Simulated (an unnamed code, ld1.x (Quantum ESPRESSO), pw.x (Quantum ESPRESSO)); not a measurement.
# Equation-of-state test of one PAW potential (Pa (Z = 91))

ld1.x (Quantum ESPRESSO) 7.5 input, shortened:

```
&input
   title='Pa', zed=91., rel=1, dft='PBE', iswitch=3,
   config='[Rn] 5f2 6d1 7s0 7p0'
 /
 &inputp
   pseudotype=3, lpaw=.true., tm=.true., lloc=-1, rcloc=1.60,
   nlcc=.true., new_core_ps=.true.,
   which_augfun='PSQ', rmatch_augfun_nc=.true.
 /
8
6S  1  0   2.00   0.00  1.90  2.15  0.0
7S  2  0   0.00   0.00  1.90  2.15  0.0
6P  2  1   6.00   0.00  2.35  2.60  0.0
7P  3  1   0.00   0.00  2.35  2.60  0.0
6D  3  2   1.00   0.00  2.15  2.95  0.0
6D  3  2   0.00  -0.35  2.15  2.95  0.0
5F  4  3   2.00   0.00  1.90  2.05  0.0
5F  4  3   0.00   2.70  1.90  2.05  0.0
 &test
   configts(1)='5f2 6s2 6p6 6d1 7s0 7p0'
 /
```

Crystal test: bcc Pa in pw.x 7.5, no spin, 13³ k-points, Fermi–Dirac smearing 0.01 Ry, cutoffs 55/440 Ry. The lattice is a test structure that the element need not adopt, and mesh and smearing are coarse.

pw.x input:

```
&control
  calculation='scf', prefix='x', pseudo_dir='./', outdir='./tmp', tstress=.true., disk_io='none'
/
&system
  ibrav=0, nat=1, ntyp=1, ecutwfc=55, ecutrho=440, nbnd=14,
  occupations='smearing', smearing='fd', degauss=0.01
/
&electrons
  conv_thr=1e-09, mixing_beta=0.4, electron_maxstep=70
/
ATOMIC_SPECIES
Pa 1.0 Pa.UPF
CELL_PARAMETERS angstrom
  -1.84708575 1.84708575 1.84708575
  1.84708575 -1.84708575 1.84708575
  1.84708575 1.84708575 -1.84708575
ATOMIC_POSITIONS crystal
Pa 0.0000 0.0000 0.0000
K_POINTS automatic
13 13 13 0 0 0
```

```bash
pw.x < Pa.scf.in > Pa.scf.out
```

Problem. How does the run end?

Solution. Failed (c_bands: too many bands are not converged). Note: ghost state, extra bound levels that the all-electron valence spectrum of the same l lacks: s at -64.3 eV. A true bound ghost makes a file unfit for plane-wave use. Atomic configuration tests: test run stopped at test 3 of 7 (negative rho). The logarithmic derivative shows an extra or strongly shifted pseudo pole above the reference energy (p near 0.45 Ry). The log shows:

```
     scf convergence threshold =      1.0E-09
     Exchange-correlation= SLA  PW   PBX  PBC
     number of k points=    84  Fermi-Dirac smearing, width (Ry)=  0.0100
     iteration #  1     ecut=    55.00 Ry     beta= 0.40
     negative rho (up, down):  4.401E-03 0.000E+00
     total energy              =    -996.23754602 Ry
     estimated scf accuracy    <       2.81635139 Ry
     iteration #  2     ecut=    55.00 Ry     beta= 0.40
     negative rho (up, down):  6.117E-02 0.000E+00
     total energy              =    -995.96409971 Ry
     estimated scf accuracy    <       0.60258586 Ry
     iteration #  3     ecut=    55.00 Ry     beta= 0.40
     c_bands:  1 eigenvalues not converged
     c_bands:  1 eigenvalues not converged
     c_bands:  1 eigenvalues not converged
     negative rho (up, down):  1.502E-02 0.000E+00
     total energy              =    -997.08833558 Ry
     estimated scf accuracy    <       1.94454412 Ry
     iteration #  4     ecut=    55.00 Ry     beta= 0.40
     negative rho (up, down):  2.557E-02 0.000E+00
     total energy              =    -997.29018939 Ry
     estimated scf accuracy    <       0.76885360 Ry
     [... 43 iterations left out ...]
     iteration # 48     ecut=    55.00 Ry     beta= 0.40
     c_bands:  1 eigenvalues not converged
     negative rho (up, down):  9.143E+01 0.000E+00
     total energy              =   25707.00698057 Ry
     estimated scf accuracy    <    4559.53185315 Ry
     iteration # 49     ecut=    55.00 Ry     beta= 0.40
     negative rho (up, down):  4.414E+00 0.000E+00
     total energy              =    -833.37278032 Ry
     estimated scf accuracy    <    8176.99489865 Ry
     iteration # 50     ecut=    55.00 Ry     beta= 0.40
     negative rho (up, down):  4.372E+01 0.000E+00
     total energy              =    6494.82254922 Ry
     estimated scf accuracy    <     181.87732526 Ry
     iteration # 51     ecut=    55.00 Ry     beta= 0.40
     Error in routine c_bands (1):
     too many bands are not converged
```
